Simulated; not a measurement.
**Field gradients at the nuclei in Cu6Sn5 at a changed volume**

The cell is an entry of the Crystallography Open Database (COD), relaxed with PBE at fixed cell and then changed (volume scaled by 0.97).

Space group C2/c (No. 15); a = 10.9245, b = 7.2144, c = 9.7416 Å, β = 98.81°.

```csv
site,Wyckoff,site symmetry,x,y,z
Cu1,8f,1,0.6017,0.9719,0.2037
Cu5,8f,1,0.8067,0.0043,0.6098
Cu9,4a,-1,0.0000,0.0000,0.0000
Cu11,4e,2,0.5000,0.6607,0.2500
Sn13,8f,1,0.3917,0.1623,0.5282
Sn17,8f,1,0.7859,0.1549,0.3575
Sn21,4e,2,0.5000,0.2989,0.2500
```

One atom of each set is listed; the run and its k-mesh use a cell of 22 atoms with edges of 6.55, 6.55, 9.74 Å.

All values are calculated (DFT, PBE, plane waves and PAW, scalar-relativistic, 420 eV cutoff, Γ-centred 6×6×4 k-points, Fermi–Dirac smearing 0.05 eV), not measured.

V_zz is the principal component of the electric field gradient with the largest magnitude, η = (V_xx − V_yy)/V_zz and C_Q = eQV_zz/h.

⁶³Cu: I = 3/2, Q = -220.0 mb. Quadrupole moments are those of Pyykkö's year-2017 table.

(1) Which values are expected at the nuclei?

Answers

(1) 

```csv
site,atoms,first shell,"V_xx, V_yy, V_zz (10²¹ V/m²)",η,C_Q (MHz)
Cu1,4,"3 Cu at 2.52–2.58 Å, 6 Sn at 2.65–2.81 Å","0.65, 1.81, -2.47",0.47,13.1
Cu5,4,"3 Cu at 2.51–2.62 Å, 6 Sn at 2.66–2.79 Å","0.58, 1.76, -2.34",0.51,12.4
Cu9,2,"4 Cu at 2.51–2.70 Å, 6 Sn at 2.74–2.83 Å","0.39, 2.33, -2.72",0.71,14.5
Cu11,2,"6 Cu at 2.58–2.70 Å, 5 Sn at 2.61–2.71 Å","-0.039, -0.76, 0.80",0.90,-4.27
Sn13,4,7 Cu at 2.63–2.81 Å,"4.41, 7.59, -12.00",0.26,–
Sn17,4,7 Cu at 2.66–2.77 Å,"-0.60, -2.14, 2.74",0.56,–
Sn21,2,7 Cu at 2.61–2.83 Å,"3.84, 8.67, -12.51",0.39,–
```

Sn has no stable isotope with a ground-state quadrupole moment in the table, so no C_Q is given.

The run finds no gap above 0.1 eV (a metal, or nearly one), so the gradients can move by 10 % or more with the k-mesh. Without spin–orbit coupling (the program notes it for Sn) the gradients can shift by some per cent, and by up to a factor of two, as the program warns. At this changed cell the PBE pressure is 6 GPa.

The run took 2 min of wall time (7.9 min of CPU time) and 3.6 GiB at its peak, on 4 threads of Arm Neoverse V2 (aarch64; 8 cores open to the job, memory cap 8.0 GiB, no GPU), a shared host with a load of 0.5 a core.
